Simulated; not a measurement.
A generator proposed this cell of AlRh.

```xyz
2
Lattice="1.3748 0.7938 4.4902 -1.3748 0.7938 4.4902 0.0000 -1.5875 4.4902" Properties=species:S:1:pos:R:3 pbc="T T T"
Al    0.0000    0.0000    0.0000
Rh    0.0000    0.0000    6.7353
```

Method: DFT PBE, scalar-relativistic, plane waves, PAW. Cutoff 420 eV; k points 6×6×6 on the computed 2-atom cell (Γ-centred); Gaussian smearing, width 0.10 eV; no spin polarisation.

Energies over the elements count from the elements' standard structures at the same level, with no fitted energy shifts.

Task: Estimate its pressure, forces and energy as it stands.

Result: The pressure is -5.0 GPa (the mean over three directions, positive in compression), the largest force is 0.00 eV/Å (symmetry fixes the atoms), and the energy is −0.50 eV/atom against the elements. The shortest distance is 2.75 Å.

Task: Is it a good guess?

Result: A rough one: relaxing gains about 0.20 eV/atom (the start's value is from the coarse mesh, so the gain is rough) in 10 ionic steps and ends at −0.70 eV/atom on the finer mesh. The symmetry stays R-3m (No. 166). The end has the CuPt (L1_1) type. The volume per atom shrinks by 3.0 %, from 14.7 to 14.3 Å³. The shortest distance goes from 2.75 Å (Al–Rh, Al–Al and Rh–Rh) to 2.59 Å (Al–Rh). The ratio c/a of the conventional cell changes by a factor of 0.84. Conventional cell: a = 2.888 Å, c = 11.854 Å. Al is surrounded by 6 Rh at 2.59 Å and 6 Al at 2.89 Å; Rh has 6 Al at 2.59 Å and 6 Rh at 2.89 Å.

The last run used a 24×24×24 mesh for its 2-atom cell and Gaussian smearing of 0.10 eV. The relaxation can't lower the symmetry of the start, and the grade says only how near the guess is to its own end. A structure relaxed within its symmetry needn't be a true minimum.

Wall times with 2 atoms in the input, where recorded: PBE single point (2 runs), 1.7 to 6.1 s each; PBE cell relaxation (2 runs), 11 s to 3.6 min each. They ran on one thread of Arm Neoverse N1. Launch command: `dft run input.yaml --threads 1 --pin off --max-ram 2560MiB --backend cpu --events-out ev --progress --plain --runs-dir out`. Each time covers all that its run computed. The hosts were shared with other jobs. The program was a development build.
